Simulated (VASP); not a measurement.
## AlAs in VASP 6.6.1, single-point calculation

INCAR

```
NSW = 0
SIGMA = 0.02
LASPH = .TRUE.
IBRION = -1
LREAL = .FALSE.
NBANDS = 11
LCHARG = .FALSE.
LWAVE = .FALSE.
PREC = Accurate
ENCUT = 520
NELM = 120
GGA = PE
ISMEAR = -1
ISIF = 2
EDIFF = 1E-7
```

KPOINTS

```
KPOINTS created by Atomic Simulation Environment
0
Gamma
12 12 12
0 0 0
```

POSCAR

```
Al As
 1.0000000000000000
     0.0000000000000000    2.8389246376776147    2.8389246376776147
     2.8389246376776147    0.0000000000000000    2.8389246376776147
     2.8389246376776147    2.8389246376776147    0.0000000000000000
 Al  As
   1   1
Cartesian
  0.0000000000000000  0.0000000000000000 -0.0000000000000000
  1.4194623188388074  1.4194623188388074  1.4194623188388074
```

The recommended PBE PAW datasets give the neutral cell 8 valence electrons.

Command

```
mpirun -np 1 vasp_std
```

**Question.** Predict the outcome of this run.

**Answer.** It converged. Results: gap between bands v and c on the k mesh 1.45 eV; least direct gap on the k mesh 1.99 eV; pressure 2.1 GPa. Band v is the last that the valence electrons fill when counted band by band, and c is the next.

OSZICAR

```
N       E                     dE             d eps       ncg     rms          rms(c)
DAV:   1     0.133845135722E+02    0.13385E+02   -0.29234E+03  1608   0.543E+02
DAV:   2    -0.863229779552E+01   -0.22017E+02   -0.20950E+02  2034   0.861E+01
DAV:   3    -0.959363374807E+01   -0.96134E+00   -0.95929E+00  2037   0.178E+01
DAV:   4    -0.960122474332E+01   -0.75910E-02   -0.75904E-02  1839   0.183E+00
DAV:   5    -0.960136437615E+01   -0.13963E-03   -0.13963E-03  1951   0.245E-01    0.320E+00
DAV:   6    -0.941294769897E+01    0.18842E+00   -0.33605E-01  1755   0.209E+00    0.185E+00
DAV:   7    -0.938039520811E+01    0.32552E-01   -0.16613E-01  1834   0.160E+00    0.678E-01
DAV:   8    -0.938096402816E+01   -0.56882E-03   -0.11120E-02  1772   0.492E-01    0.108E-01
DAV:   9    -0.938107593704E+01   -0.11191E-03   -0.40784E-04  1881   0.115E-01    0.609E-02
DAV:  10    -0.938120898222E+01   -0.13305E-03   -0.17817E-04  1725   0.714E-02    0.696E-03
DAV:  11    -0.938121270469E+01   -0.37225E-05   -0.19979E-05  1918   0.192E-02    0.570E-03
DAV:  12    -0.938121264359E+01    0.61107E-07   -0.20535E-06  1785   0.691E-03    0.171E-03
DAV:  13    -0.938121283417E+01   -0.19059E-06   -0.17143E-07  1906   0.220E-03    0.149E-03
DAV:  14    -0.938121282491E+01    0.92595E-08   -0.31603E-08   954   0.776E-04
   1 F= -.93812128E+01 E0= -.93812128E+01  d E =-.194495E-10
```

On sound settings PBE gives a gap of 1.45 eV on its mesh and a pressure of 2.1 GPa for the intended cell.

Timing: the VASP run behind this (2 atoms in its input) took 36 s of wall time on one MPI rank of Intel Xeon Platinum 8488C. The host was shared, so the time is rough.
